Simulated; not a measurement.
This Zn3CdS4 structure is the end of a relaxation. The cell was found from a structure generator's guess, not taken from experiment.

Level of theory: DFT PBE, scalar-relativistic, plane waves, PAW. Cutoff 420 eV, Γ-centred mesh, Gaussian smearing, no spin polarisation.

```xyz
8
Lattice="3.9214 0.0000 0.0000 0.0000 3.9214 0.0000 0.0000 0.0000 11.1960" Properties=species:S:1:pos:R:3 pbc="T T T"
Zn    0.0000    0.0000    8.2605
Zn    1.9607    1.9607    5.5980
Zn    0.0000    0.0000    2.9355
Cd    1.9607    1.9607    0.0000
S     1.9607    0.0000    6.9286
S     0.0000    1.9607    4.2674
S     1.9607    0.0000    1.6139
S     0.0000    1.9607    9.5821
```

Energies over the elements count from the elements' standard structures at the same level, with no fitted energy shifts.

(1) Find its symmetry and describe it.

(2) What is its formation energy per atom?

(3) Is it a metal?

Answers

(1) P-4m2 (No. 115), with Zn and Cd ordered on zinc blende sites. Conventional cell: a = 3.921 Å, c = 11.196 Å. Zn on a site of symmetry 2mm is surrounded by 4 S at 2.36–2.37 Å; Zn on a site of symmetry -4m2 has 4 S at 2.37 Å; around Cd lie 4 S at 2.54 Å; S on its first site is surrounded by 4 Zn at 2.37 Å; 1 more site not described.

(2) −0.769 eV/atom. Whether it is stable depends on the other phases of the system, which aren't compared here.

(3) No, the gap on the 8×8×4 mesh is 1.63 eV.

The last run used an 8×8×4 mesh (in the run's order of axes) for its 8-atom cell and Gaussian smearing of 0.02 eV. Kohn–Sham gaps at this level usually fall short of measured ones. The reference form of S is held partly by dispersion forces, which this level lacks. Symmetry constrained the relaxation, so the result can be a saddle point.

Wall time of the runs with 8 atoms in the input, where recorded: PBE single point, 8.1 s; PBE cell relaxation (2 runs), 48 s to 2.2 min each. They ran on one thread of Arm Neoverse V1. Launch command: `dft run input.yaml --threads 1 --pin off --max-ram 2560MiB --backend cpu --events-out ev --progress --plain --runs-dir out`. Each time covers all that its run computed. The hosts were shared, and the program was a development build.
